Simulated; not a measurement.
CsH (wurtzite) under strain

CsH in the wurtzite structure (it has left that coordination), relaxed with r2SCAN. It is hexagonal, P6_3/mmc (No. 194); conventional cell a = 5.339 Å, c = 6.352 Å, 39.21 Å³ an atom. Cs is surrounded by 5 H at 3.08–3.18 Å; H is surrounded by 5 Cs at 3.08–3.18 Å. The cell started from the wurtzite prototype, but the relaxation took it to the higher symmetry P6_3/mmc (No. 194), so the name no longer describes it.

The axes x, y and z are those of this cell:
```
CELL_PARAMETERS angstrom
5.33942 0.00000 0.00000
-2.66971 4.62407 0.00000
0.00000 0.00000 6.35160
ATOMIC_POSITIONS crystal
Cs 0.33333 0.66667 0.93750
Cs 0.66667 0.33333 0.43750
H 0.33333 0.66667 0.43750
H 0.66667 0.33333 0.93750
```

Unstrained: The PBE gap is indirect, 2.942 eV (H to k = (0, 0.359, 0.370)), below the direct gap of 3.066 eV at k = (1/2, 0, 0.450). r2SCAN gives an indirect gap of 3.203 eV, from H to k = (0, 1/3, 1/4); the least direct gap is 3.347 eV at k = (1/2, 0, 0.450). The HSE06 gap is indirect, 3.844 eV (H to k = (0, 0.359, 0.370)), below the direct gap of 3.971 eV at k = (1/2, 0, 0.450). Meshes: PBE 6×6×4, r2SCAN 6×6×4, HSE06 6×6×4. Strains are changes of length per length, and xy shears are angles. After each strain the atoms were relaxed again with r2SCAN within the symmetry that the strain leaves, so tilts or polar shifts that break it weren't tested; points keep the names that they have in the unstrained zone. The calculation is spin-unpolarised, and the structure need not be a phase that has been made.

Changes of the least gap in eV (an overlap counts as a negative gap):
```tsv
strain	volume change (%)	space group	PBE	r2SCAN	HSE06	energy rise, r2SCAN (meV/atom)
xy shear, engineering strain (angle) -1.5 %	0.0	P2_1/m	-0.012	–	-0.013	–
uniaxial +1.5 % along z	+1.5	P6_3/mmc	+0.016	–	+0.016	–
epitaxial +1.0 % in the xy plane, free normal strain -0.21 %	+1.8	P6_3/mmc	-0.008	–	-0.013	–
isotropic +5.0 % on every length	+15.8	P6_3/mmc	+0.003	–	-0.023	–
```

Xy shear, engineering strain (angle) -1.5 %. HSE06: the gap goes from 3.844 to 3.831 eV (-0.013 eV); the edges go from H → (0, 0.359, 0.370) to (1/3, 0.344, -1/2) → (0.370, -0.365, 0.365). Stress change with PBE, compression positive: xx 0.00, yy 0.00, zz 0.00, xy +0.02 GPa.

Uniaxial +1.5 % along z, other directions held. HSE06: the gap goes from 3.844 to 3.860 eV (+0.016 eV); the edges go from H → (0, 0.359, 0.370) to H → (0, 0.365, 0.380). Stress change with PBE, compression positive: xx -0.04, yy -0.04, zz -0.27 GPa.

Epitaxial +1.0 % in the xy plane, free normal strain -0.21 %. HSE06: the gap goes from 3.844 to 3.831 eV (-0.013 eV); the edges go from H → (0, 0.359, 0.370) to H → (0, 0.365, 0.359). Stress change with PBE, compression positive: xx -0.17, yy -0.17, zz -0.02 GPa.

Isotropic +5.0 % on every length. HSE06: the gap goes from 3.844 to 3.821 eV (-0.023 eV); the edges go from H → (0, 0.359, 0.370) to H → (0, 0.406, 3/8). Stress change with PBE, compression positive: xx -0.80, yy -0.80, zz -0.96 GPa.

The runs are scalar-relativistic, without spin-orbit coupling.

Where an edge lies off the special points, it is a point of the mesh or the k point where a search put PBE's edge or least direct gap, reused for the other functionals, whose own edges may lie a little apart.

Coordinates of k points refer to the reciprocal vectors of the primitive cell of the runs.

The meshes of the hybrids are coarse, so their gaps aren't converged to the digits shown.

For some runs the program warns that the potential is rough where the density is thin, which bears on empty states near the vacuum.

Wall times with 4 atoms in the input: PBE single point (5 runs), 1 to 2.1 s each; r2SCAN single point, 2.1 s; HSE06 single point (5 runs), 95 s to 3.7 min each. They ran on 4 threads of Intel Xeon Platinum 8488C (Sapphire Rapids). Launch command: `dft run input.yaml --threads 4 --pin off --max-ram 4608MiB --backend cpu --events-out ev --progress --plain --runs-dir out`. Each time covers all that its run computed. The hosts were shared, so the times are rough. The program was a development build.
